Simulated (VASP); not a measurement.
# A VASP 6.6.1 single-point calculation on BaH$_{2}$

INCAR

```
PREC = Accurate
LWAVE = .FALSE.
NBANDS = 13
LASPH = .TRUE.
MAGMOM = -3 -3 -3
NSW = 0
GGA = PE
ENCUT = 520
ISMEAR = -1
LCHARG = .FALSE.
SIGMA = 0.02
LREAL = .FALSE.
NELM = 120
ISIF = 2
EDIFF = 1E-7
IBRION = -1
ISPIN = 2
```

KPOINTS

```
KPOINTS created by Atomic Simulation Environment
0
Gamma
6 6 6
0 0 0
```

POSCAR

```
Ba H
 1.0000000000000000
     0.0174000000000000    3.2094000000000000    3.1341999999999999
     3.1379000000000001    0.0333000000000000    3.1183000000000001
     3.1206999999999998    3.1762000000000001    0.0505000000000000
 Ba  H
   1   2
Cartesian
  3.2547048300000001  3.1968359999999998  6.0035969700000003
  1.5513093500000001  1.5033509100000002  1.4806454300000000
  4.7551624199999996  4.5953076900000003  4.6334527599999999
```

The recommended PBE PAW datasets give the neutral cell 12 valence electrons.

Command

```
mpirun -np 1 vasp_std
```

OSZICAR

```
N       E                     dE             d eps       ncg     rms          rms(c)
DAV:   1     0.915816592714E+02    0.91582E+02   -0.52992E+03  5824   0.774E+02
DAV:   2     0.336980364758E+02   -0.57884E+02   -0.55004E+02  7452   0.152E+02
DAV:   3     0.304960213524E+02   -0.32020E+01   -0.31523E+01  8871   0.329E+01
DAV:   4     0.304240999549E+02   -0.71921E-01   -0.71797E-01  7067   0.470E+00
DAV:   5     0.304232592198E+02   -0.84074E-03   -0.84065E-03  8467   0.406E-01    0.156E+01
DAV:   6    -0.967501966970E+01   -0.40098E+02   -0.97998E+00  7435   0.871E+00    0.871E+00
DAV:   7    -0.103444781395E+02   -0.66946E+00   -0.50089E+00  6725   0.696E+00    0.457E+00
DAV:   8    -0.999786800888E+01    0.34661E+00   -0.42425E-01  6876   0.337E+00    0.497E+00
DAV:   9    -0.992771970644E+01    0.70148E-01   -0.32797E-01  7103   0.291E+00    0.144E+00
DAV:  10    -0.996172675429E+01   -0.34007E-01   -0.60941E-02  7720   0.127E+00    0.571E-01
DAV:  11    -0.997457539786E+01   -0.12849E-01   -0.13701E-02  6214   0.676E-01    0.407E-01
DAV:  12    -0.997529396726E+01   -0.71857E-03   -0.13893E-03  7314   0.232E-01    0.120E-01
DAV:  13    -0.997547277501E+01   -0.17881E-03   -0.15337E-04  6869   0.750E-02    0.596E-02
DAV:  14    -0.997562607905E+01   -0.15330E-03   -0.21394E-04  6294   0.732E-02    0.252E-02
DAV:  15    -0.997563814578E+01   -0.12067E-04   -0.14928E-05  7234   0.244E-02    0.784E-03
DAV:  16    -0.997564080534E+01   -0.26596E-05   -0.24050E-06  6724   0.854E-03    0.395E-03
DAV:  17    -0.997564201161E+01   -0.12063E-05   -0.20776E-06  6454   0.949E-03    0.954E-04
DAV:  18    -0.997564210177E+01   -0.90163E-07   -0.16254E-07  7244   0.278E-03
   1 F= -.99756421E+01 E0= -.99756421E+01  d E =-.165080E-12  mag=    -0.0000
```

It converged. Results: pressure 1.8 GPa; largest force 0.58 eV/Å; magnetic moment of the cell 0.00 μB.

On sound settings PBE gives a gap of 1.32 eV on its mesh and a pressure of 1.8 GPa for the intended cell.

The run took about 86 s on one core of a shared host (Intel Xeon 6975P-C) and held 0.34 GiB at most.
